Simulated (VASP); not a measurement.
# C₃H₇Cl: convergence, nudged elastic band

C₃H₇Cl, molecule in box, 11 atoms in the cell. PBE, nudged elastic band; PAW potentials C, H, Cl (PBE set). VASP 6.6.1.

Wanted: barrier within 0.02 eV.

Path: methyl rotation in C3H7Cl; Moving images: 3.

The series start from Cutoff ENCUT (eV): 400; SCF threshold EDIFF (eV): 1e-5; PREC: Normal; LREAL: no. Each series keeps the choices made before it, and each single choice may use up half of a tolerance. Times cover all steps of a run.

## Cutoff ENCUT (eV)

| Cutoff ENCUT (eV) | Barrier (eV) |
|---|---|
| 350 | 0.114 |
| 400 | 0.112 |
| 450 | 0.111 |
| 500 | 0.111 |
| 550 | 0.111 |
| 600 (reference) | 0.111 |

Chosen: 350, the loosest value from which every tighter one stays within half of the tolerance.

## SCF threshold EDIFF (eV)

| SCF threshold EDIFF (eV) | Barrier (eV) |
|---|---|
| 0.001 | 0.114 |
| 0.0001 | 0.114 |
| 1e-5 | 0.114 |
| 1e-6 (reference) | 0.114 |

Chosen: 0.001.

## PREC

| PREC | Barrier (eV) | Time (s) |
|---|---|---|
| Normal | 0.114 | 68 |
| Accurate | 0.114 | 128 |

Chosen: Normal; no other choice that stays within half of the tolerance saves 30 % of the time.

## LREAL

| LREAL | Barrier (eV) | Time (s) |
|---|---|---|
| no | 0.114 | 68 |
| Auto | 0.114 | 69 |

Chosen: no.

## All choices together

| Input | Barrier (eV) | Time (s) |
|---|---|---|
| chosen settings | 0.114 | 68 |
| reference settings throughout | 0.111 | 219 |

The tolerance is met.

## The input

INCAR.step1:
```
ALGO = Normal ; EDIFF = 0.001
EDIFFG = -0.02 ; ENCUT = 350
IBRION = 2 ; ISIF = 2
ISMEAR = 0 ; ISYM = 0
LASPH = T ; LCHARG = F
LREAL = F ; LWAVE = F
NELM = 100 ; NSW = 100
POTIM = 0.5 ; PREC = Normal
SIGMA = 0.01
```

INCAR.step3:
```
ALGO = Normal ; EDIFF = 0.001
EDIFFG = -0.05 ; ENCUT = 350
IBRION = 1 ; IMAGES = 3
ISMEAR = 0 ; ISYM = 0
LASPH = T ; LCHARG = F
LREAL = F ; LWAVE = F
NELM = 100 ; NSW = 200
POTIM = 0.3 ; PREC = Normal
SIGMA = 0.01 ; SPRING = -5
```

KPOINTS:
```
k-points
0
Gamma
  1 1 1
```

00/POSCAR:
```
H7C3Cl
1.0
   11.0000000000      0.0000000000      0.0000000000
    0.0000000000      9.5000000000      0.0000000000
    0.0000000000      0.0000000000      9.0000000000
C H Cl
3 7 1
Direct
    0.5230746965      0.4352040130      0.4999705831
    0.6572545687      0.4770202945      0.4999702310
    0.4416975808      0.5642203907      0.4999704899
    0.5019488898      0.3701730480      0.5982695368
    0.5019487875      0.3701733123      0.4016711421
    0.7163188508      0.3834253927      0.4999699125
    0.6804876757      0.5400999752      0.4010902484
    0.6804879382      0.5400998963      0.5988505092
    0.4566113095      0.6296070744      0.5992670604
    0.4566111411      0.6296066948      0.4006739598
    0.2830077336      0.5184237823      0.4999712758
```

01/POSCAR:
```
H7C3Cl
1.0
   11.0000000000      0.0000000000      0.0000000000
    0.0000000000      9.5000000000      0.0000000000
    0.0000000000      0.0000000000      9.0000000000
C H Cl
3 7 1
Direct
    0.5213003958      0.4348147307      0.4999955978
    0.6541060639      0.4761648476      0.5000145640
    0.4414065709      0.5644428259      0.5000277672
    0.5015233126      0.3702670105      0.5982740196
    0.5014942323      0.3703532903      0.4016670516
    0.7140897452      0.4000331120      0.4441748294
    0.6742014859      0.5767582725      0.4440614477
    0.6942624061      0.4885481242      0.6114613478
    0.4569299845      0.6292864280      0.5989423426
    0.4565928376      0.6293282244      0.4010500680
    0.2835421375      0.5180570080      0.5000059134
```

02/POSCAR:
```
H7C3Cl
1.0
   11.0000000000      0.0000000000      0.0000000000
    0.0000000000      9.5000000000      0.0000000000
    0.0000000000      0.0000000000      9.0000000000
C H Cl
3 7 1
Direct
    0.5229741269      0.4353626054      0.5000295501
    0.6568793996      0.4771706054      0.5000295501
    0.4418260360      0.5643378686      0.5000295501
    0.5021652178      0.3711759739      0.5977185501
    0.5021652178      0.3711759739      0.4023405501
    0.7029591697      0.4358577182      0.4017064341
    0.6674142983      0.5916587598      0.4997143906
    0.7036828711      0.4359163421      0.5980177240
    0.4575424905      0.6288552370      0.5985251056
    0.4575424905      0.6288552370      0.4015339945
    0.2842978542      0.5176875528      0.5000295501
```

03/POSCAR:
```
H7C3Cl
1.0
   11.0000000000      0.0000000000      0.0000000000
    0.0000000000      9.5000000000      0.0000000000
    0.0000000000      0.0000000000      9.0000000000
C H Cl
3 7 1
Direct
    0.5213159212      0.4347588504      0.5000494566
    0.6541119568      0.4761770178      0.4999596255
    0.4413942680      0.5643674267      0.5000181837
    0.5015539233      0.3702832682      0.5983852727
    0.5015394528      0.3701731411      0.4017960011
    0.6937195061      0.4886012444      0.3882899928
    0.6741890762      0.5769510555      0.5555417382
    0.7145636724      0.4002825786      0.5555187177
    0.4565921642      0.6292574466      0.5989853850
    0.4569410394      0.6291921351      0.4011026383
    0.2835281918      0.5180097098      0.5000279375
```

04/POSCAR:
```
H7C3Cl
1.0
   11.0000000000      0.0000000000      0.0000000000
    0.0000000000      9.5000000000      0.0000000000
    0.0000000000      0.0000000000      9.0000000000
C H Cl
3 7 1
Direct
    0.5231059755      0.4350943138      0.5000545622
    0.6572285219      0.4772008129      0.4998626312
    0.4416714533      0.5640708094      0.5000608609
    0.5020632741      0.3700361270      0.5983692023
    0.5019879326      0.3699891702      0.4018050302
    0.6802255691      0.5402999710      0.4009173358
    0.6804542767      0.5403602107      0.5986713374
    0.7164862690      0.3837883192      0.4997992612
    0.4566110928      0.6294664413      0.5993360529
    0.4566350514      0.6294188045      0.4007617678
    0.2829797557      0.5183288941      0.5000369072
```

POSCAR.step1:
```
H7C3Cl
1.0
   11.0000000000      0.0000000000      0.0000000000
    0.0000000000      9.5000000000      0.0000000000
    0.0000000000      0.0000000000      9.0000000000
C H Cl
3 7 1
Direct
    0.5229668586      0.4353938163      0.4999704499
    0.6568721314      0.4772018163      0.4999704499
    0.4418187677      0.5643690795      0.4999704499
    0.5021579495      0.3712071847      0.5976594499
    0.5021579495      0.3712071847      0.4022814499
    0.7150438586      0.3839643426      0.4999704499
    0.6795353132      0.5396093953      0.4016671166
    0.6795353132      0.5396093953      0.5982737833
    0.4575352223      0.6288864479      0.5984660055
    0.4575352223      0.6288864479      0.4014748944
    0.2842905859      0.5177187637      0.4999704499
```

POSCAR.step2:
```
H7C3Cl
1.0
   11.0000000000      0.0000000000      0.0000000000
    0.0000000000      9.5000000000      0.0000000000
    0.0000000000      0.0000000000      9.0000000000
C H Cl
3 7 1
Direct
    0.5229886634      0.4353001837      0.5000295501
    0.6568939361      0.4771081837      0.5000295501
    0.4418405725      0.5642754468      0.5000295501
    0.5021797543      0.3711135521      0.5977185501
    0.5021797543      0.3711135521      0.4023405501
    0.6787897918      0.5396444694      0.4017064341
    0.6794408413      0.5400150712      0.5980177240
    0.7157094141      0.3842726535      0.4997143906
    0.4575570270      0.6287928153      0.5985251056
    0.4575570270      0.6287928153      0.4015339945
    0.2843123906      0.5176251311      0.5000295501
```

Commands (each step's output is kept before the next begins):
```
cat potpaw_PBE.64/C/POTCAR potpaw_PBE.64/H/POTCAR potpaw_PBE.64/Cl/POTCAR > POTCAR
cp INCAR.step1 INCAR
cp POSCAR.step1 POSCAR
mpirun -np 2 vasp_gam > vasp.out
cp POSCAR.step2 POSCAR
mpirun -np 2 vasp_gam > vasp.out
# 00 and 04 hold the relaxed ends, the second shifted as a whole so that the mean position stays; the images between are interpolated (pair-distance (IDPP), through a guessed midpoint)
cp INCAR.step3 INCAR
mpirun -np 3 vasp_gam > vasp.out
```

The chosen input took VASP 6.6.1 68 s on 3 cores (Intel Xeon 6975P-C (Granite Rapids)), a shared host.
